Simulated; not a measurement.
Level of theory: DFT PBE, scalar-relativistic, plane waves, PAW. Settings: cutoff 420 eV, Γ-centred meshes spaced at most about 0.3 Å⁻¹, and about 0.25 Å⁻¹ or finer for metals (2π included), Gaussian smearing. No spin polarisation.

Temperature and zero-point effects are left out.

Two relaxed structures of La2HfO2:

A.

```yaml
crystal:
  lattice:
    - [-2.59374, 2.59374, 4.54404]
    - [2.59374, -2.59374, 4.54404]
    - [2.59374, 2.59374, -4.54404]
  atoms:
    - { symbol: La, position: [0.75000, 0.25000, 0.50000] }
    - { symbol: La, position: [0.25000, 0.75000, 0.50000] }
    - { symbol: Hf, position: [0.00000, 0.00000, 0.00000] }
    - { symbol: O, position: [0.77934, 0.77934, 0.00000] }
    - { symbol: O, position: [0.22066, 0.22066, 0.00000] }
```

B.

```yaml
crystal:
  lattice:
    - [3.97808, 0.00000, 0.00000]
    - [-1.98904, 3.44512, 0.00000]
    - [0.00000, 0.00000, 9.15704]
  atoms:
    - { symbol: La, position: [0.33333, 0.66667, 0.29788] }
    - { symbol: La, position: [0.66667, 0.33333, 0.70212] }
    - { symbol: Hf, position: [0.00000, 0.00000, 0.00000] }
    - { symbol: O, position: [0.00000, 0.00000, 0.22476] }
    - { symbol: O, position: [0.00000, 0.00000, 0.77524] }
```

Task: Which would you expect to be lower, and how large is the difference?

Result: B is lower, by 167 meV/atom. A has space group I4/mmm (No. 139), 24.5 Å³/atom and no gap on its mesh; B has space group P-3m1 (No. 164), 25.1 Å³/atom and no gap. Counting O atoms around Hf and La (those within 1.25 times the shortest such distance or 1.15 times the sum of covalent radii), A has La 4, Hf 2 and B has La 3, Hf 2. Both come from invented guesses. The lowest form computed isn't among them: it has space group Cmmm (No. 65), 22.9 Å³/atom and lies 49 meV/atom below the best shown.

These runs have no spin–orbit coupling, which can matter for Hf. Cells relaxed within their symmetry can be saddle points. Some structure types and database cells were kept out of the candidates from the start, so a known form may be missing.
